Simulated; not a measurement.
## CsGeCl3: relaxation step by step

The cell of CsGeCl3 is invented: random cell by space group and Wyckoff sites (P6/mmm, No. 191). The dimensions are guesses.

```xyz
5
Lattice="5.2472 0.0000 0.0000 -2.6236 4.5442 0.0000 0.0000 0.0000 8.3282" Properties=species:S:1:pos:R:3 pbc="T T T"
Cs    0.0000    0.0000    4.1641
Ge    0.0000    0.0000    0.0000
Cl    2.6236    0.0000    0.0000
Cl   -1.3118    2.2721    0.0000
Cl    1.3118    2.2721    0.0000
```

Computed with an electronic-structure code, DFT PBE, scalar-relativistic, plane waves, PAW. Cutoff 420 eV, Gaussian smearing, Γ-centred meshes. Cell and atoms relax first on a coarse mesh and then on a finer one. In between, the cell is made exact in the group found at 0.06 Å. In metals the finer mesh still leaves noise of several meV/atom or more. The steps can't lower the symmetry of their start. No spin polarisation.

Steps on the 6×6×2 mesh (5 atoms, 8 steps). The free energy counts from the last step; the plane-wave basis is renewed at times, which shifts energy and pressure.

| step | ΔF (meV/atom) | V (Å³/atom) | P (GPa) |
| --- | --- | --- | --- |
| 1 | 502.3 | 39.72 | 6.86 |
| 2 | 278.2 | 42.97 | 3.09 |
| 3 | 123.9 | 45.05 | 0.73 |
| 4 | 56.2 | 44.84 | -0.25 |
| 5 | 20.8 | 43.37 | -0.56 |
| 6 | 3.6 | 41.19 | -0.43 |
| 7 | 2.4 | 40.15 | -0.18 |
| 8 | 0.0 | 40.15 | -0.06 |

The relaxed structure, after a last relaxation on the converged mesh:

```cif
data_structure
_symmetry_space_group_name_H-M 'P 1'
_symmetry_Int_Tables_number 1
_cell_length_a 5.9729
_cell_length_b 5.9729
_cell_length_c 6.6432
_cell_angle_alpha 90.000
_cell_angle_beta 90.000
_cell_angle_gamma 120.000
_cell_volume 205.25
loop_
_atom_site_label
_atom_site_type_symbol
_atom_site_fract_x
_atom_site_fract_y
_atom_site_fract_z
_atom_site_occupancy
Cs1 Cs 0.00000 0.00000 0.50000 1
Ge1 Ge 0.00000 0.00000 0.00000 1
Cl1 Cl 0.50000 0.00000 0.00000 1
Cl2 Cl 0.00000 0.50000 0.00000 1
Cl3 Cl 0.50000 0.50000 0.00000 1
```

The symmetry stays P6/mmm (No. 191). The volume per atom grows by 3.4 %, from 39.7 to 41.0 Å³. The shortest distance goes from 2.62 Å (Ge–Cl and Cl–Cl) to 2.99 Å (Ge–Cl and Cl–Cl). The ratio c/a of the conventional cell changes by a factor of 0.70. The energy falls by about 0.47 eV/atom (the start's value is from the coarse mesh). Around Cs lie 2 Ge at 3.32 Å; Ge has 6 Cl at 2.99 Å and 2 Cs at 3.32 Å; Cl is surrounded by 4 Cl at 2.99 Å and 2 Ge at 2.99 Å.

```yaml
Volume_per_atom: 41.05 Å³
Density: 2.52 g/cm³
Energy_over_the_elements: −0.34 eV/atom
Gap_on_the_9×9×6_mesh_of_the_5-atom_cell: 0 eV (a metal)
```

The zero of energy is the elements' standard structures at the same level (Cl₂ as a molecule); no fitted shifts are applied.

The last run used Gaussian smearing of 0.10 eV. The cell is a metal run without spin; a magnetic state may lie lower. A structure relaxed within its symmetry needn't be a true minimum. In all, the 4 runs took 59 s on 1 thread of Intel(R) Xeon(R) Platinum 8559C (Emerald Rapids), with other jobs on the host.
